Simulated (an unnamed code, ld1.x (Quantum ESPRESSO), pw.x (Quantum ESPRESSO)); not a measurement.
**radium: one change to the TM potential, in the atom and in the bcc crystal**

```json
{"Element": "radium (Ra)", "Generator": "ld1.x (Quantum ESPRESSO) 7.5", "Type": "norm-conserving Troullier–Martins (Kleinman–Bylander form)", "Functional": "PBE", "Relativity": "scalar-relativistic", "Frozen core": "[Rn]", "Valence charge": "2", "Reference configuration": "6d0 7s1.5 7p0.5", "Partial waves": "7p (bound): rc 4.20 bohr; 6d (bound, empty): rc 4.20 bohr; 7s (bound): rc 3.30 bohr", "Local potential": "the s channel", "Core correction": "none"}
```

Change: all radii scaled by about 0.80 (s 2.64, p 3.36, d 3.36 bohr).

Cutoffs, loose and tight: the cutoffs (Ry, on a coarse ladder) from which the occupation-weighted sum of valence levels, in a spherical-Bessel basis at the reference potential, stays within 10 and 1 mRy of its value at 400 Ry. They do not see the model core or the augmentation charge, which bear on the density cutoff. Test errors are all-electron minus pseudo excitation energies from the reference, over the configurations 6d0 7s2 7p0; 6d0 7s1 7p0; 6d0 7s1.5 7p0; 6d0.5 7s1.5 7p0; 6d1 7s1 7p0; 6d1 7s0 7p0; 6d0 7s1 7p1; variants that change the core or the reference have their own tests.

Crystal test: bcc Ra in pw.x 7.5, no spin, 9³ k-points, Fermi–Dirac smearing 0.01 Ry, cutoffs set for each file from its atomic test. The reference is all-electron LAPW (unnamed code) with the same functional, mesh and smearing; V0 and B0 come from Birch–Murnaghan fits to the pressures at five volumes. Errors are pseudo minus all-electron; Δ is the rms difference of the E(V) curves that follow from these fits, minima aligned, over ±6 % about the mean V0. Mesh and smearing are coarse, so the numbers serve the comparison and aren't converged zero-temperature values; the lattice is a test structure that the element need not adopt.

All-electron: a0 = 5.221 Å (V0 = 71.15 Å³/atom), B0 = 7.5 GPa.

Task: Does the change bring the crystal closer to the all-electron result?

Result: The mean pressure error goes from -0.26 to -4.39 GPa, so the change moves the solid further from the all-electron pressures.

```
                       quantity       base                               changed
                 outcome (atom)  generated                             generated
           cutoff, loose (atom)       6 Ry                                 25 Ry
           cutoff, tight (atom)      12 Ry                                 35 Ry
            bound ghosts (atom)       none  p, s (extra level of the local part)
largest test error (meV) (atom)       +218                                  +454
           cutoffs in pw.x (Ry)     35/140                                45/180
                         a0 (Å)      5.171                                     –
                   a0 error (%)      -0.96                                     –
                   B0 error (%)      -15.0                                     –
                   Δ (meV/atom)        3.2                                     –
      mean pressure error (GPa)      -0.26                                 -4.39
```

A dash: not determined, or the minimum lies outside the volumes sampled.

Base: This is a poor potential for the solid. The logarithmic derivative shows an extra or strongly shifted pseudo pole above the reference energy (s near 1.47 Ry). Changed file: This is a poor potential for the solid. The pseudo pressure rises with volume over the whole range, a mechanical instability. Note: ghost states, extra bound levels that the all-electron valence spectrum of the same l lacks: p at -22.5 eV, s at -2.30 eV. A true bound ghost makes a file unfit for plane-wave use. The atomic cutoffs weigh occupied waves only.

Time and hardware: of two of the runs behind this, the shorter needed 1.7 s of wall time and the longer 2.1 s, on one thread of Arm Neoverse V2. The machines were shared, so the times are rough.
